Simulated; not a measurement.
## Polymorphs of Ca4Au

Computed with DFT PBE, scalar-relativistic, plane waves, PAW. All cells share a 420 eV cutoff and Γ-centred k meshes spaced at most about 0.3 Å⁻¹ (about 0.25 or finer for metals, 2π included). No spin polarisation.

The zero of energy is the elements' standard structures at the same level; no fitted shifts are applied.

All energies are static (0 K, no zero-point motion). Larger cells and other orderings weren't all tried, so the list isn't exhaustive. These runs have no spin–orbit coupling, which can matter for Au.

Invented guesses were relaxed alike, and ends that match in structure were merged. ΔE counts from the first row. Coordination counts all near atoms (those within 1.25 times the shortest distance at each site; a plus sign parts nearer from farther groups; a slash parts the counts of unlike sites). The ends were matched against large subsets of the Crystallography Open Database and the Materials Project, so a missing match doesn't prove that a structure is unreported.

```csv
#,reached from,type and space group,atoms,Å³/atom,coordination,ΔE (meV/atom),gap on mesh (eV),in databases,checks
1,random cell,Pm-3m (No. 221),5,39.1,"Ca 2/12+8, Au 6",0,0.00,no match,no imaginary mode at Γ (other wave vectors untested)
2,CrB4 type (Immm),Immm (No. 71),5,36.6,"Ca 2+7, Au 8+2",99,0.00,no match,-
3,Hg4Pt type (Im-3m),Im-3m (No. 229),5,37.0,"Ca 2+6, Au 8",132,0.00,no match,-
4,random cell,P-43m (No. 215),5,41.7,"Ca 1, Au 4",228,0.00,no match,-
5,random cell,P6/mmm (No. 191),5,36.5,"Ca 4+4, Au 12",626,0.00,no match,-
```

The lowest: Space group Pm-3m (No. 221), cubic, a = 5.804 Å. Ca on a site of symmetry 4/mmm is surrounded by 2 Au at 2.90 Å and 12 Ca at 4.10 Å; Ca on a site of symmetry m-3m has 12 Ca at 4.10 Å; Au has 6 Ca at 2.90 Å. Its energy over the elements is −0.32 eV/atom. Whether it is stable depends on the other phases of the system, which aren't compared here. An observed structure of this formula, if there is one, may be missing.

```cif
data_structure
_symmetry_space_group_name_H-M 'Pm-3m'
_symmetry_Int_Tables_number 221
_cell_length_a 5.8038
_cell_length_b 5.8038
_cell_length_c 5.8038
_cell_angle_alpha 90.000
_cell_angle_beta 90.000
_cell_angle_gamma 90.000
_cell_volume 195.50
loop_
_atom_site_label
_atom_site_type_symbol
_atom_site_symmetry_multiplicity
_atom_site_Wyckoff_symbol
_atom_site_fract_x
_atom_site_fract_y
_atom_site_fract_z
_atom_site_occupancy
Ca1 Ca 3 c 0.00000 0.50000 0.50000 1
Ca2 Ca 1 a 0.00000 0.00000 0.00000 1
Au1 Au 1 b 0.50000 0.50000 0.50000 1
```

The second: Space group Immm (No. 71), orthorhombic, a = 3.682 Å, b = 7.171 Å, c = 13.873 Å. Ca is surrounded by 2 Au at 3.10 Å and 7 Ca at 3.50–3.84 Å; Au has 8 Ca at 3.10 Å and 2 Au at 3.68 Å. Counting all near atoms, the first has Ca 2/12+8, Au 6 and the second has Ca 2+7, Au 8+2. Cells relaxed within their symmetry can be saddle points. Some structure types and database cells were kept out of the candidates from the start, so a known form may be missing.
